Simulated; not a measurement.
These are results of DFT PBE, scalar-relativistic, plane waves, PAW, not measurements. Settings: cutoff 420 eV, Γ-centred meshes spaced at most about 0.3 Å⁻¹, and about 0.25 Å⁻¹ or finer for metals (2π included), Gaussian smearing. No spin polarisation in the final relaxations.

All energies are static (0 K, no zero-point motion).

Compare these two cells of BiTe5, each relaxed at this level.

A.

```xyz
6
Lattice="3.9020 0.0000 0.0000 0.0000 3.9020 0.0000 0.0000 0.0000 11.5999" Properties=species:S:1:pos:R:3 pbc="T T T"
Bi    1.9510    1.9510    0.0000
Te    1.9510    1.9510    3.9896
Te    1.9510    1.9510    7.6103
Te    0.0000    0.0000    1.8787
Te    0.0000    0.0000    9.7213
Te    0.0000    0.0000    5.8000
```

B.

```xyz
6
Lattice="6.2191 0.0000 0.0000 -3.1095 5.3859 0.0000 0.0000 0.0000 5.7523" Properties=species:S:1:pos:R:3 pbc="T T T"
Bi    0.0000    0.0000    0.0000
Te   -1.5548    2.6929    2.8761
Te    0.0000    3.5906    0.0000
Te    3.1095    1.7953    0.0000
Te    3.1095    0.0000    2.8761
Te    1.5548    2.6929    2.8761
```

Problem. Which form is favoured at zero pressure, and by what margin per atom?

Solution. A is lower, by 232 meV/atom. A has Bi and Te ordered on bcc sites, space group P4/mmm (No. 123), 29.4 Å³/atom and no gap on its mesh; B has the CaCu5 type, space group P6/mmm (No. 191), 32.1 Å³/atom and no gap. Counting Te atoms around Bi (those within 1.25 times the shortest such distance or 1.15 times the sum of covalent radii; a plus sign parts nearer from farther groups; the shortest distance is added where it is long for a bond), A has Bi 8+2 and B has Bi 6+12 from 3.6 Å. The denser one is the lower, and pressure would at first widen the difference. Even the lower one lies +0.23 eV/atom against the reference forms of the elements (uncorrected), so neither is stable at this level. In A, Bi is surrounded by 8 Te at 3.34 Å, 4 Bi at 3.90 Å and 2 Te at 3.99 Å; Te on a site of symmetry 4mm has 9 Te at 3.30–3.62 Å, 4 Te at 3.90 Å and 1 Bi at 3.99 Å; Te on a second site of symmetry 4mm is surrounded by 4 Bi at 3.34 Å, 4 Te at 3.47 Å and 6 Te at 3.76–3.92 Å; 1 more site not described. In B, around Bi lie 6 Te at 3.59 Å and 12 Te at 4.24 Å; around Te on a site of symmetry mmm lie 4 Te at 3.11 Å and 4 Te at 3.39 Å; Te on a site of symmetry -6m2 is surrounded by 9 Te at 3.39–3.59 Å and 3 Bi at 3.59 Å. Both come from invented guesses. A third cell relaxed alike, in P-62m, lies 100 meV/atom below the lower of the two.

Spin–orbit coupling, which can matter for Bi and Te, is left out. In P4/mmm, P6/mmm an odd number of electrons in the primitive cell allows no gap without spin; a larger cell or a magnetic state could open one. A magnetic state wasn't ruled out in cells without spin, among them P4/mmm, P6/mmm. Cells relaxed within their symmetry can be saddle points.

Time and hardware: 3 of the runs behind this (PBE cell relaxation; inputs of 6 atoms) took 29 s to 2.5 min of wall time each, on one thread of Intel Xeon 6975P-C (Granite Rapids). Launch command: `dft run input.yaml --threads 1 --pin off --max-ram 2560MiB --backend cpu --events-out ev --progress --plain --runs-dir out`. The hosts were shared with other jobs. The program was a development build.
